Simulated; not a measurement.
**Zr₂AlN: rattling a relaxed structure**

The cell was found from a structure generator's guess, not taken from experiment.

Computed with DFT PBE, scalar-relativistic, plane waves, PAW. Settings: cutoff 420 eV, Γ-centred mesh 16×16×6 on the computed 4-atom cell, Gaussian smearing of 0.10 eV; no spin polarisation.

The cell below (4 atoms, space group P4/mmm (No. 123)) is relaxed within its symmetry.

```
Zr Al N
1.0
     2.76932    0.00000    0.00000
     0.00000    2.76932    0.00000
     0.00000    0.00000   10.15668
Zr Al N
2 1 1
Direct
  0.00000 0.00000 0.35369
  0.00000 0.00000 0.64631
  0.00000 0.00000 0.00000
  0.50000 0.50000 0.00000
```

For the test a repeat of it with 8 atoms (edges 2.77, 5.54, 10.16 Å) was strained at random (σ = 1.5 % a component), the atoms were moved at random (σ = 0.10 Å), and all was relaxed again on a coarse 8×4×2 mesh (in the run’s order of axes) with 0.20 eV smearing, with no symmetry imposed.

The cell is a metal run without spin; a magnetic state may lie lower.

Question: Is the structure stable against such a distortion?

Answer: It doesn't return. The energy falls by 901 meV/atom on that mesh, the volume changes by -17.6 %, and the end has space group Fmmm (No. 69) at a loose tolerance. Relaxed again on a 16×16×16 mesh with 0.10 eV smearing, the new structure lies 912 meV/atom below the first (mesh in the axes of the run's cell; the cell below is made exact in the group named). Space group I4/mmm (No. 139), tetragonal, a = 3.050 Å, c = 13.777 Å. Zr is surrounded by 1 N at 2.19 Å, 4 Zr at 3.05 Å, 4 Al at 3.07 Å and 4 Zr at 3.30 Å; around Al lie 4 N at 2.16 Å, 4 Al at 3.05 Å and 8 Zr at 3.07 Å; around N lie 4 Al at 2.16 Å and 2 Zr at 2.19 Å.

```yaml
crystal:
  lattice:
    - [-1.52477, 1.52477, 6.88850]
    - [1.52477, -1.52477, 6.88850]
    - [1.52477, 1.52477, -6.88850]
  atoms:
    - { symbol: Zr, position: [0.15911, 0.15911, 0.00000] }
    - { symbol: Zr, position: [0.84089, 0.84089, 0.00000] }
    - { symbol: Al, position: [0.50000, 0.50000, 0.00000] }
    - { symbol: N, position: [0.00000, 0.00000, 0.00000] }
```

Wall times, where recorded: PBE single point (8 atoms), 3.9 s; PBE cell relaxation (3 runs, 4 to 8 atoms), 47 s to 2.9 min each. They ran on one thread of AMD EPYC 9R45 (Zen 5). Launch command: `dft run input.yaml --threads 1 --pin off --max-ram 2560MiB --backend cpu --events-out ev --progress --plain --runs-dir out`. The times give a sense of scale, and aren't a controlled comparison. The hosts were shared, and the program was a development build.
